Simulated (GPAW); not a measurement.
Au:

```xyz
1
Lattice="2.7484 0.0000 0.0000 0.0000 2.7484 0.0000 0.0000 0.0000 2.7484" Properties=species:S:1:pos:R:3 pbc="T T T"
Au    1.3742    1.3742    1.3742
```

The cell was built by a generator and needn't be a form met in nature.

| Item | Value |
| --- | --- |
| Program | GPAW 26.7.0 |
| Task | relaxation of cell and atoms |
| Functional | PBEsol |
| Dispersion | D3 |
| Potentials or basis | PAW data sets generated in the run's folder for this functional |
| Cutoff | 600 eV |
| Basis | pw |
| k mesh | 10 × 10 × 10 |
| Occupations | fermi-dirac, width 0.05 eV |
| Spin | no spin polarisation |

At the start: pressure -9.7 GPa; volume 20.76 Å³/atom.

**Question.** Where does the relaxation end?

**Answer.** Over 4 steps the energy falls by 52.6 meV/atom and the volume is 19.16 Å³/atom (-7.7 %); space group Pm-3m (No. 221, to 0.05 Å).

The path:
| step | energy change (eV) | largest force (eV/Å) | pressure (GPa) | volume (Å³) |
| --- | --- | --- | --- | --- |
| 1 | 0.0000 | 0.0000 | -9.68 | 20.76 |
| 2 | -0.0463 | 0.0000 | -3.79 | 19.67 |
| 3 | -0.0523 | 0.0000 | 0.81 | 19.06 |
| 4 | -0.0526 | 0.0000 | -0.06 | 19.16 |

Final structure:
```cif
data_structure
_symmetry_space_group_name_H-M 'P 1'
_symmetry_Int_Tables_number 1
_cell_length_a 2.6760
_cell_length_b 2.6760
_cell_length_c 2.6760
_cell_angle_alpha 90.000
_cell_angle_beta 90.000
_cell_angle_gamma 90.000
_cell_volume 19.16
loop_
_atom_site_label
_atom_site_type_symbol
_atom_site_fract_x
_atom_site_fract_y
_atom_site_fract_z
_atom_site_occupancy
Au1 Au 0.50000 0.50000 0.50000 1
```

Caveat: with this Au data set, volumes or pressures lay over 1.5 % or 2 GPa off other programs in two to four cells of ten; the real-space grid changes only in steps as the cell moves; pairwise dispersion overbinds metals, which lowers pressure and volume.

The PBEsol+D3 cell relaxation behind this needed 30 s on one thread of Arm Neoverse V1. The host was shared, so the time is rough.
